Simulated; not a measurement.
Level of theory: DFT PBE, scalar-relativistic, plane waves, PAW. Settings: cutoff 420 eV, Γ-centred meshes spaced at most about 0.3 Å⁻¹, and about 0.25 Å⁻¹ or finer for metals (2π included), Gaussian smearing. No spin polarisation in the final relaxations.

These are static total energies at zero pressure.

Compare these two cells of LiSi2, each relaxed at this level.

A.

```xyz
6
Lattice="4.2809 0.0000 0.0000 -2.1404 3.7074 0.0000 0.0000 0.0000 5.6462" Properties=species:S:1:pos:R:3 pbc="T T T"
Li    0.0000    0.0000    1.4115
Li    0.0000    0.0000    4.2346
Si    2.1404    1.2358    0.1927
Si    0.0000    2.4716    3.0157
Si    2.1404    1.2358    2.6304
Si    0.0000    2.4716    5.4535
```

B.

```xyz
6
Lattice="1.9022 -4.0582 0.0000 1.9022 4.0582 0.0000 0.0000 0.0000 5.9431" Properties=species:S:1:pos:R:3 pbc="T T T"
Li    1.9022   -3.7198    1.4858
Li    1.9022    3.7198    4.4573
Si    1.9022   -1.2895    0.2657
Si    1.9022    1.2895    3.2373
Si    1.9022   -1.2895    2.7058
Si    1.9022    1.2895    5.6774
```

Question: Which would you expect to be lower, and how large is the difference?

Answer: B is lower, by 14 meV/atom. A has space group P6_3/mmc (No. 194), 14.9 Å³/atom and no gap on its mesh; B has space group Cmcm (No. 63), 15.3 Å³/atom and no gap. Counting Si atoms around Li (those within 1.25 times the shortest such distance or 1.15 times the sum of covalent radii), A has Li 12 and B has Li 10. A holds Si–Si bonds in all directions (shortest 2.44 Å); B holds Si–Si nets (shortest 2.44 Å). In A, Li has 6 Si at 2.76 Å, 2 Li at 2.82 Å and 6 Si at 2.95 Å; around Si lie 4 Si at 2.44–2.50 Å, 3 Li at 2.76 Å, 3 Li at 2.95 Å and 1 Si at 3.21 Å. In B, around Li lie 10 Si at 2.72–2.79 Å and 2 Li at 3.05 Å; around Si lie 3 Si at 2.44–2.47 Å, 1 Si at 2.63 Å and 5 Li at 2.72–2.79 Å. Both come from invented guesses.

The k mesh leaves some 4 meV/atom of noise in the energy of each metallic cell. Cells relaxed within their symmetry can be saddle points. The Cmcm cell of LiSi2 came from shaking the P6_3/mmc one.

Run times: of two of the runs behind this (PBE cell relaxation; inputs of 6 atoms), the shorter took 28 s of wall time and the longer 4.3 min, on one thread of Arm Neoverse V2. Launch command: `dft run input.yaml --threads 1 --pin off --max-ram 2048MiB --backend cpu --events-out ev --progress --plain --runs-dir out`. The hosts were shared with other jobs. The program was a development build.
